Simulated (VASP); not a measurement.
# LiF: optical spectrum of independent particles, by functional

LiF, Pm-3m (no. 221), 2 atoms in the cell.

| Functional | ε at zero frequency, electronic | Refractive index at 633 nm | Refractive index at 1064 nm | Direct gap on the mesh (eV) | Time (s) |
|---|---|---|---|---|---|
| PBE | 2.15 | 1.48 | 1.47 | 8.18 | 3.2 |
| LDA | 2.21 | 1.50 | 1.49 | 7.99 | 3.4 |
| PBEsol | 2.18 | 1.49 | 1.48 | 8.06 | 3.6 |
| r2SCAN | 2.01 | 1.43 | 1.42 | 9.32 | 19 |
| TB-mBJ | 1.70 | 1.31 | 1.30 | 11.71 | 33 |
| AM05 | 2.16 | 1.48 | 1.47 | 8.23 | 4.7 |

Limits: this is another structure than the stable one of the compound; the 10×10×10 mesh is coarse for a spectrum: peaks stand apart that a denser mesh merges; the pull between electron and hole is left out; rows 1, 2, 3, 4, 6: the onset follows the functional's gap, which semilocal functionals usually make too small.

## Input of the first row

INCAR:
```
SYSTEM = LiF
PREC = Accurate
ENCUT = 580
ISMEAR = 0
SIGMA = 0.02
EDIFF = 1E-7
LASPH = .True.
KPAR = 4
LWAVE = .True.
LCHARG = .False.
LOPTICS = .True.
ALGO = Normal
NBANDS = 21
NEDOS = 2000
CSHIFT = 0.1
GGA = PE
```

KPOINTS:
```
k-points
0
Gamma
  10 10 10
```

POSCAR:
```
LiF
1.0
    2.5595330000      0.0000000000      0.0000000000
    0.0000000000      2.5595330000      0.0000000000
    0.0000000000      0.0000000000      2.5595330000
F Li
1 1
Direct
    0.5000000000      0.5000000000      0.5000000000
    0.0000000000      0.0000000000      0.0000000000
```

Commands:
```
cat potpaw_PBE.64/F/POTCAR potpaw_PBE.64/Li_sv/POTCAR > POTCAR
mpirun -np 4 vasp_std > vasp.out
```

Changes of the last row against the first:
```
- GGA = PE
+ GGA = AM
```

VASP 6.6.1 took 3.2 s on 4 cores (AMD EPYC 9R45 (Zen 5)), a shared host.
